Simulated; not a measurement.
This Ta2NbO3 structure is the end of a relaxation. The cell was found from a structure generator's guess, not taken from experiment.

These are results of DFT PBE, scalar-relativistic, plane waves, PAW, not measurements. Cutoff 420 eV, Γ-centred mesh, Gaussian smearing, no spin polarisation.

```xyz
6
Lattice="2.8934 0.0000 0.0000 0.0137 4.1046 0.0000 0.5231 1.3109 6.1557" Properties=species:S:1:pos:R:3 pbc="T T T"
Ta    2.1021    3.6333    3.9989
Ta    1.2602    1.5391    2.3191
Nb    2.9066    0.2467    0.1877
O     0.5805    3.6140    5.6107
O     1.5034    3.5898    1.6915
O     1.9309    1.5712    4.6591
```

Formation energies are uncorrected and refer to the elements' standard structures at the same level (O₂ as a molecule).

Problem. Find its symmetry and describe it.

Solution. P1 (No. 1). Conventional cell: a = 2.893 Å, b = 4.105 Å, c = 6.315 Å, α = 78.0°, β = 85.2°, γ = 89.8°. Ta on its first site is surrounded by 4 O at 2.12–2.22 Å, 1 O at 2.38 Å, 4 Ta at 2.75–2.89 Å, 1 O at 3.25 Å, 2 Ta at 3.34–3.38 Å, 4 Nb at 3.38–3.50 Å and 2 O at 3.48 Å; around Ta on its second site lie 2 O at 2.16 Å, 1 O at 2.43 Å, 4 Ta at 2.75–2.89 Å, 1 Nb at 2.79 Å and 1 Nb at 2.99 Å; Nb has 6 O at 2.18–2.25 Å, 1 Ta at 2.79 Å, 2 Nb at 2.89 Å, 1 Ta at 2.99 Å and 4 Ta at 3.38–3.50 Å; O on its first site has 2 Ta at 2.12–2.22 Å and 2 Nb at 2.18 Å; 2 more sites not described.

Problem. What is its formation energy per atom?

Solution. −1.52 eV/atom. Whether it is stable depends on the other phases of the system, which aren't compared here.

Problem. Is it a metal?

Solution. Yes, bands cross the Fermi level on the 14×10×6 mesh.

The last run used a 14×10×6 mesh (in the run's order of axes) for its 6-atom cell and Gaussian smearing of 0.10 eV. Spin–orbit coupling, which can matter for Ta, is left out. An odd number of electrons in the primitive cell allows no gap without spin; a larger cell or a magnetic state could open one. This cell was reached by moving the atoms of another relaxed cell at random and relaxing again, last within the group found; it had no such test of its own.

Wall time of the runs with 6 atoms in the input, where recorded: PBE single point (3 runs), 6.1 to 25 s each; PBE cell relaxation (2 runs), 29 s to 9.1 min each. They ran on one thread of Intel Xeon 6975P-C (Granite Rapids). Launch command: `dft run input.yaml --threads 1 --pin off --max-ram 2560MiB --backend cpu --events-out ev --progress --plain --runs-dir out`. This isn't a like-for-like benchmark. The hosts were shared, so the times are rough. The program was a development build.
